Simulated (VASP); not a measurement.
KPt:

```
K Pt
1.0
     0.00000    2.81170    2.81170
     2.81170    0.00000    2.81170
     2.81170    2.81170    0.00000
K Pt
1 1
Direct
  0.00000 0.00000 0.00000
  0.50000 0.50000 0.50000
```

The cell was built by a generator and needn't be a form met in nature.

- Program: VASP 6.6.1
- Task: relaxation of cell and atoms
- Functional: PBE
- Potentials or basis: VASP PAW PBE potentials, release 64 (K_sv, Pt)
- Cutoff: 600 eV
- k mesh: 8 × 8 × 8
- Occupations: methfessel-paxton, width 0.1 eV
- Spin: no spin polarisation

At the start: pressure 14.4 GPa; volume 22.23 Å³/atom.

Q: Where does the relaxation end?

A: Over 6 steps the energy falls by 345.8 meV/atom and the volume is 33.73 Å³/atom (+51.7 %); space group Fm-3m (No. 225, to 0.05 Å).

The path:
```csv
step,energy change (eV),largest force (eV/Å),pressure (GPa),volume (Å³)
1,0.0000,0.0000,14.44,44.46
2,-0.6308,0.0000,2.51,58.63
3,-0.6801,0.0000,0.94,63.36
4,-0.6732,0.0000,-0.93,73.55
5,-0.6914,0.0000,-0.10,67.99
6,-0.6915,0.0000,0.01,67.45
```

Final structure:
```
K Pt
1.0
     0.00000    3.23089    3.23089
     3.23089    0.00000    3.23089
     3.23089    3.23089    0.00000
K Pt
1 1
Cartesian
  0.0000 0.0000 0.0000
  3.2309 3.2309 3.2309
```

Caveat: the volume moved by over 15 % at a fixed basis, so the end points are rough.

Timing: the PBE cell relaxation behind this (2 atoms in its input) took 86 s of wall time on one MPI rank of Intel Xeon Platinum 8488C (Sapphire Rapids). The command was `mpirun -np 1 vasp_std > vasp.out`. The host was shared with other jobs.
